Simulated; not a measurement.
Run on EuN

System: EuN (rock salt type), 2 atoms in the cell.

Input (lattice in Å, positions in fractions of it; a bare `kind: paw` takes the build's default datasets)
```yaml
crystal:
  lattice:
    - [0, 2.505, 2.505]
    - [2.505, 0, 2.505]
    - [2.505, 2.505, 0]
  atoms:
    - { symbol: Eu, position: [0, 0, 0] }
    - { symbol: "N", position: [0.5, 0.5, 0.5] }
kpoints:
  mp_grid: { grid: [8, 8, 8] }
hamiltonian:
  xc: pbe
  pseudopotentials: { kind: paw }
scf:
  occupations: { method: fermi_dirac, width: 0.1 }
output:
  forces: true
  stress: true
  eigenvalues: true
```

Method: development build, PBE, plane waves, PAW datasets (generated soft set 1).

What the run gave

* Plane-wave cutoff used: 420 eV
* Pressure: -7.14 GPa
* Smearing term TS: 364.0 meV/atom
* Gap on the mesh: none (metallic)
* Valence electrons: 22
* Irreducible k-points: 29
* CPU time: about 3 core-seconds on a shared host

Stress tensor in GPa, compression positive:
```
-7.14  0.00  0.00
 0.00 -7.14  0.00
 0.00  0.00 -7.14
```

The stress includes the program's correction for the finite plane-wave basis.

The k-mesh is modest, so these values aren't fully converged in k. The open f shell is treated without spin here, so this is a model state and not the ground state.
